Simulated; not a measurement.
The calculation used DFT PBE, scalar-relativistic, plane waves, PAW. All cells share a 420 eV cutoff and Γ-centred k meshes spaced about 0.3 Å⁻¹ or finer (0.25 for metals, 2π included). No spin polarisation.

Temperature and zero-point effects are left out.

Two relaxed structures of Be2S3:

A.

```cif
data_structure
_symmetry_space_group_name_H-M 'C2'
_symmetry_Int_Tables_number 5
_cell_length_a 4.7200
_cell_length_b 5.2107
_cell_length_c 6.5191
_cell_angle_alpha 90.000
_cell_angle_beta 92.634
_cell_angle_gamma 90.000
_cell_volume 160.16
loop_
_atom_site_label
_atom_site_type_symbol
_atom_site_symmetry_multiplicity
_atom_site_Wyckoff_symbol
_atom_site_fract_x
_atom_site_fract_y
_atom_site_fract_z
_atom_site_occupancy
Be1 Be 4 c 0.72371 0.22607 0.81111 1
S1 S 4 c 0.40740 0.02750 0.64390 1
S2 S 2 a 0.50000 0.49285 0.00000 1
```

B.

```cif
data_structure
_symmetry_space_group_name_H-M 'Cc'
_symmetry_Int_Tables_number 9
_cell_length_a 12.4260
_cell_length_b 5.5253
_cell_length_c 6.8645
_cell_angle_alpha 90.000
_cell_angle_beta 115.716
_cell_angle_gamma 90.000
_cell_volume 424.62
loop_
_atom_site_label
_atom_site_type_symbol
_atom_site_symmetry_multiplicity
_atom_site_Wyckoff_symbol
_atom_site_fract_x
_atom_site_fract_y
_atom_site_fract_z
_atom_site_occupancy
Be1 Be 4 a 0.51716 0.04859 0.54227 1
Be2 Be 4 a 0.77781 0.04133 0.98952 1
S1 S 4 a 0.69163 0.95177 0.67819 1
S2 S 4 a 0.91481 0.49453 0.71550 1
S3 S 4 a 0.95483 0.85329 0.65131 1
```

Question: Which form is favoured at zero pressure, and by what margin per atom?

Answer: A is lower, by 43 meV/atom. A has space group C2 (No. 5), 16.0 Å³/atom and a gap of 1.31 eV on its mesh; B has space group Cc (No. 9), 21.2 Å³/atom and a gap of 2.11 eV. Counting S atoms around Be (those within 1.25 times the shortest such distance or 1.15 times the sum of covalent radii; a slash parts the counts of unlike sites), A has Be 4 and B has Be 3/4. A and B both hold S–S pairs. The denser one is the lower, and pressure would at first widen the difference. In A, Be is surrounded by 4 S at 2.08–2.16 Å; S on a site of symmetry 1 has 2 Be at 2.08–2.12 Å and 1 S at 2.11 Å; S on a site of symmetry 2 has 4 Be at 2.13–2.16 Å. In B, Be on its first site is surrounded by 4 S at 2.03–2.12 Å; around Be on its second site lie 3 S at 1.99–2.07 Å; S on its first site has 3 Be at 1.99–2.03 Å; 2 more sites not described. Both come from trial cells of a structure search.

Kohn–Sham gaps at this level usually fall short of measured ones. With atoms moved at random, A came back. B had no clear such test and can be a saddle point.

Both forms can be read as Be²⁺ with sulfide and disulfide ions in equal number, a charge-balanced count that fits the open gaps. The 43 meV/atom preference for A therefore probably reflects packing and coordination rather than a different redox state. In A every Be has four S neighbours and the lone sulfide has four Be, much as in zinc-blende BeS, which suits the small, strongly polarising cation. B leaves half its Be three-coordinate, with somewhat shorter bonds there.

The more stable form has the smaller gap, so gap size is no guide to stability here. The conduction-band edge probably has S–S σ* character, and closer contacts between sulfur atoms in A would broaden the bands and narrow the gap. Dispersion, missing from the functional, would probably favour the denser A further, so the ordering is unlikely to hinge on that omission. The comparison ranks only these two structures and doesn't show that either resists decomposition into BeS and sulfur.

Wall-clock times, where recorded: PBE cell relaxation (2 runs, 5 to 10 atoms), 34 s to 3.1 min each on one thread; PBE phonon run, 2.1 min on 3 threads. They ran on Intel Xeon Platinum 8488C (Sapphire Rapids). Launch command of the longest: `dft run input.yaml --threads 1 --pin off --max-ram 2560MiB --backend cpu --events-out ev --progress --plain --runs-dir out`. The times give a sense of scale, and aren't a controlled comparison. The hosts were shared with other jobs. The program was a development build.
